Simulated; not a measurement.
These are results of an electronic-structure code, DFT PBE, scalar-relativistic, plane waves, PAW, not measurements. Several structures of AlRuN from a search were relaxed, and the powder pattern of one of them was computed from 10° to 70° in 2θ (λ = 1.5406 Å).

Cu Kα1 powder pattern (kinematic, no thermal factors).
| 2θ (°) | relative intensity |
| --- | --- |
| 19.54 | 46 |
| 35.90 | 37 |
| 37.28 | 3 |
| 39.67 | 17 |
| 41.19 | 100 |
| 47.11 | 5 |
| 54.56 | 30 |
| 61.19 | 4 |
| 63.24 | 2 |
| 64.52 | 18 |
| 68.12 | 9 |

Question: Which structure gives it?
A.

Space group P6_3mc (No. 186). a = 2.886 Å, b = 2.886 Å, c = 9.081 Å, α = 90.00°, β = 90.00°, γ = 120.00°
| atom | site | symmetry | x | y | z |
| --- | --- | --- | --- | --- | --- |
| Al | 2b | 3m. | 0.3333 | 0.6667 | 0.2529 |
| Ru | 2a | 3m. | 0.0000 | 0.0000 | 0.9739 |
| N | 2b | 3m. | 0.6667 | 0.3333 | 0.1178 |

B.

Space group P4/mmm (No. 123). a = 2.773 Å, b = 2.773 Å, c = 4.245 Å, α = 90.00°, β = 90.00°, γ = 90.00°
| atom | site | symmetry | x | y | z |
| --- | --- | --- | --- | --- | --- |
| Al | 1a | 4/mmm | 0.0000 | 0.0000 | 0.0000 |
| Ru | 1d | 4/mmm | 0.5000 | 0.5000 | 0.5000 |
| N | 1c | 4/mmm | 0.5000 | 0.5000 | 0.0000 |

C.

Space group P3m1 (No. 156). a = 3.123 Å, b = 3.123 Å, c = 4.310 Å, α = 90.00°, β = 90.00°, γ = 120.00°
```
atom  site  symmetry       x       y       z
  Al    1b       3m. 0.3333  0.6667  0.3182
  Ru    1c       3m. 0.6667  0.3333  0.7578
   N    1c       3m. 0.6667  0.3333  0.2411
```

Answer: A. Its strongest line, at 2θ = 41.19°, has d = λ/(2 sin θ) = 2.190 Å and is the (1 0 2) reflection of the conventional P6_3mc cell with a = 2.886 Å, c = 9.081 Å. The others have their strongest lines at 38.8° (P4/mmm); 39.3° (P3m1). In energy it is the lowest of those shown.

These are computed cells and needn't be stable.

Time and hardware: 3 of the runs behind this (PBE cell relaxation; inputs of 3 to 6 atoms) took 9.7 to 78 s of wall time each, on one thread of Intel Xeon 6975P-C (Granite Rapids). Launch command: `dft run input.yaml --threads 1 --pin off --max-ram 2560MiB --backend cpu --events-out ev --progress --plain --runs-dir out`. The hosts were shared, so the times are rough. The program was a development build.
